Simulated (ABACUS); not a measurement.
Crystal: HfC.

```xyz
2
Lattice="-1.3967 2.4972 1.8473 1.3967 -2.4972 1.8473 1.3967 2.4972 -1.8473" Properties=species:S:1:pos:R:3 pbc="T T T"
Hf    0.0000    0.0000    3.6382
C     0.0000    2.4972    0.6630
```

The cell was built by a generator and needn't be a form met in nature.

```yaml
Program: ABACUS 3.10.1
Task: single point
Functional: PBE
Potentials_or_basis: PseudoDojo NC SR 0.4.1 PBE standard
Cutoff: 1116 eV
Density_cutoff: 4463 eV
Basis: plane waves
k_mesh: 12 × 12 × 12
Occupations: fermi-dirac, width 0.05 eV
Spin: no spin polarisation
```

On this cell: pressure 66.6 GPa; largest force 11.413 eV/Å; band gap on the k mesh 0.41 eV, indirect (least direct gap 0.88 eV).

The same run follows on a disturbed copy (atoms moved at random, drawn with an rms of 0.05 Å):

```
Hf C
1.0
    -1.39667    2.49718    1.84734
     1.39667   -2.49718    1.84734
     1.39667    2.49718   -1.84734
Hf C
1 1
Direct
  0.98091 0.97472 0.98201
  0.68298 0.16258 0.49165
```

Task: What changes?

Result: The energy moves by -101.6 meV/atom; pressure 63.3 GPa; largest force 10.799 eV/Å; band gap on the k mesh 0.49 eV, indirect (least direct gap 0.89 eV).

Forces on the atoms (eV/Å):
```
Hf   -0.263  -0.492  10.785
C     0.263   0.492 -10.785
```

Stress tensor (GPa, compression positive):
```
160.20   0.08  -1.88
  0.08 -22.68  -2.72
 -1.88  -2.72  52.51
```

Caveats: spin-orbit coupling is left out, which moves the levels of the heavy elements; the pressure on the cell as given is tens of GPa (some runs); forces of over 1 eV/Å show positions far from the minimum, so gaps and moduli don't describe the material at rest (some runs); the cell as given lies far from equilibrium (some runs).

A k mesh can miss the band edges.

Timing: of two timed runs behind this (PBE single point; inputs of 2 atoms), the shorter needed 28 s of wall time and the longer 87 s, on 4 MPI ranks of Intel Xeon 6975P-C (Granite Rapids). Launch command: `OMP_NUM_THREADS=1 mpirun -np 4 abacus > log`. The hosts were shared with other jobs.
